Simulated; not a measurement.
Structure search for BaB

These are results of an electronic-structure code, DFT PBE, scalar-relativistic, plane waves, PAW, not measurements. Settings: cutoff 420 eV, Γ-centred meshes spaced at most about 0.3 Å⁻¹, and about 0.25 Å⁻¹ or finer for metals (2π included), Gaussian smearing. No spin polarisation.

Energies over the elements count from the elements' standard structures at the same level, with no fitted energy shifts.

Temperature and zero-point effects are left out. Larger cells and other orderings weren't all tried, so the list isn't exhaustive.

Invented guesses were relaxed alike, and ends that match in structure were merged. ΔE counts from the first row. Coordination counts B atoms around Ba (those within 1.25 times the shortest such distance or 1.15 times the sum of covalent radii; a plus sign parts nearer from farther groups; a slash parts the counts of unlike sites). The ends were matched against large subsets of the Crystallography Open Database and the Materials Project, so a missing match doesn't prove that a structure is unreported.

```
#                                                     reached from               type and space group  atoms  Å³/atom  coordination  ΔE (meV/atom)  gap on mesh (eV)  in databases
1                                              LiO type (P6_3/mmc)                 P6_3/mmc (No. 194)      8     25.9      Ba 6/6+2              0              0.00      no match
2  KCl type (Pm-3m) distorted into a subgroup, changed on relaxing  caesium chloride, Pm-3m (No. 221)      2     25.0          Ba 8            695              0.00      no match
3                                   close-packed layers stacked AB  tungsten carbide, P-6m2 (No. 187)      2     28.6          Ba 6            853              0.00      no match
4                                           rock salt type (Fm-3m)         rock salt, Fm-3m (No. 225)      2     29.4          Ba 6            948              0.00      no match
5                                               CoSn type (P6/mmm)                   P6/mmm (No. 191)      6     32.6          Ba 4           1149              0.00      no match
```

The lowest: Space group P6_3/mmc (No. 194), hexagonal, a = 5.195 Å, c = 8.871 Å. Ba on a site of symmetry -6m2 is surrounded by 6 B at 3.10 Å, 2 B at 3.65 Å and 6 Ba at 3.73 Å; Ba on a site of symmetry -3m has 6 B at 3.33 Å and 6 Ba at 3.73 Å; around B lie 1 B at 1.56 Å, 3 Ba at 3.10 Å, 3 Ba at 3.33 Å and 1 Ba at 3.65 Å. Its energy over the elements is +0.34 eV/atom. It can't be a ground state, since the elements alone are lower. An observed structure of this formula, if there is one, may be missing.

```cif
data_structure
_symmetry_space_group_name_H-M 'P6_3/mmc'
_symmetry_Int_Tables_number 194
_cell_length_a 5.1954
_cell_length_b 5.1954
_cell_length_c 8.8705
_cell_angle_alpha 90.000
_cell_angle_beta 90.000
_cell_angle_gamma 120.000
_cell_volume 207.35
loop_
_atom_site_label
_atom_site_type_symbol
_atom_site_symmetry_multiplicity
_atom_site_Wyckoff_symbol
_atom_site_fract_x
_atom_site_fract_y
_atom_site_fract_z
_atom_site_occupancy
Ba1 Ba 2 d 0.33333 0.66667 0.75000 1
Ba2 Ba 2 a 0.00000 0.00000 0.00000 1
B1 B 4 f 0.33333 0.66667 0.16198 1
```

The second: Space group Pm-3m (No. 221), cubic, a = 3.686 Å. Ba has 8 B at 3.19 Å and 6 Ba at 3.69 Å; B is surrounded by 8 Ba at 3.19 Å and 6 B at 3.69 Å. Counting B atoms around Ba, the first has Ba 6/6+2 and the second has Ba 8. The first holds B–B pairs (shortest 1.56 Å); in the second the shortest B–B distance is 3.69 Å. Cells relaxed within their symmetry can be saddle points.

```
Ba B
1.0
     3.68573    0.00000    0.00000
     0.00000    3.68573    0.00000
     0.00000    0.00000    3.68573
Ba B
1 1
Direct
  0.00000 0.00000 0.00000
  0.50000 0.50000 0.50000
```

Some types were kept out of the candidates beforehand, so the set may lack a known form.
